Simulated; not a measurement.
## Zr6GeRu: a bulk modulus from differences

The cell was found from a proposed guess, not taken from experiment.

The calculation used DFT PBE, scalar-relativistic, plane waves, PAW. The final run on the 8-atom cell used 420 eV, a Γ-centred 10×10×4 mesh, 0.10 eV smearing and no spin polarisation.

```
CELL_PARAMETERS angstrom
3.41740 0.00000 0.00000
0.00000 3.41740 0.00000
0.00000 0.00000 14.04936
ATOMIC_POSITIONS crystal
Zr 0.50000 0.50000 0.39382
Zr 0.50000 0.50000 0.60618
Zr 0.50000 0.50000 0.88839
Zr 0.00000 0.00000 0.74383
Zr 0.50000 0.50000 0.11161
Zr 0.00000 0.00000 0.25617
Ge 0.00000 0.00000 0.50000
Ru 0.00000 0.00000 0.00000
```

The cell was set to several volumes, with shape and atoms relaxed at each where symmetry leaves them free. Pressure is positive in compression, and energies count from the lowest row. No row has a gap on its mesh.

```
row  V (Å³/atom)  P (GPa)  ΔE (meV/atom)
  1       18.049    17.60          122.7
  2       18.664        ?              ?
  3       19.279     7.62           28.0
  4       19.894     3.56            6.7
  5       20.510     0.00            0.0
  6       21.125    -3.12            6.2
  7       21.740    -5.81           23.5
  8       22.561    -8.84           61.3
```

Task: Find B = −V·ΔP/ΔV from rows 4 and 6 and from rows 1 and 3, and from the two its slope B′ and its value B0 at zero pressure.

Result: Rows 4 and 6 give −(19.894 + 21.125)/2 × (-3.12 − (3.56))/(21.125 − 19.894) = 111.3 GPa at a mean pressure of 0.22 GPa. Rows 1 and 3 give −(18.049 + 19.279)/2 × (7.62 − (17.60))/(19.279 − 18.049) = 151.4 GPa at a mean pressure of 12.61 GPa. So B′ = (151.4 − 111.3)/(12.61 − (0.22)) = 3.24 and B0 = 111.3 − 3.24 × (0.22) = 110.6 GPa. A third-order Birch–Murnaghan fit to all the energies gives B0 = 110.4 GPa and B′ = 3.4.

Task: Estimate the pressure and energy of row 2.

Result: From row 5, V0 = 20.510 × (1 + (0.00)/110.6) = 20.510 Å³/atom. Murnaghan's form P = (B0/B′)·[(V0/V)^B′ − 1] gives (110.6/3.24) × [(20.510/18.664)^3.24 − 1] = 12.20 GPa; the computed pressure is 12.26 GPa, so the estimate is off by -0.06 GPa. The work of compression from row 3, with the mean of the two pressures, gives ΔE = 28.0 + (12.20 + 7.62)/2 × (19.279 − 18.664)/160.2 × 1000 = 66.0 meV/atom (1 eV/Å³ = 160.2 GPa); the computed value is 65.8 meV/atom.

All volumes keep the k mesh of the relaxed cell. A later test with randomly moved atoms came back to the same energy, though modes that don't fit the test's cell weren't probed.

Wall-clock times with 8 atoms in the input, where recorded: PBE cell relaxation (2 runs), 64 s to 3.7 min each; PBE fixed-volume relaxation (7 runs), 3.9 to 5.4 min each. They ran on one thread of Intel Xeon at 2.7 GHz. Launch command: `dft run input.yaml --threads 1 --pin off --max-ram 2560MiB --backend cpu --events-out ev --progress --plain --runs-dir out`. This isn't a like-for-like benchmark. The hosts were shared with other jobs. The program was a development build.
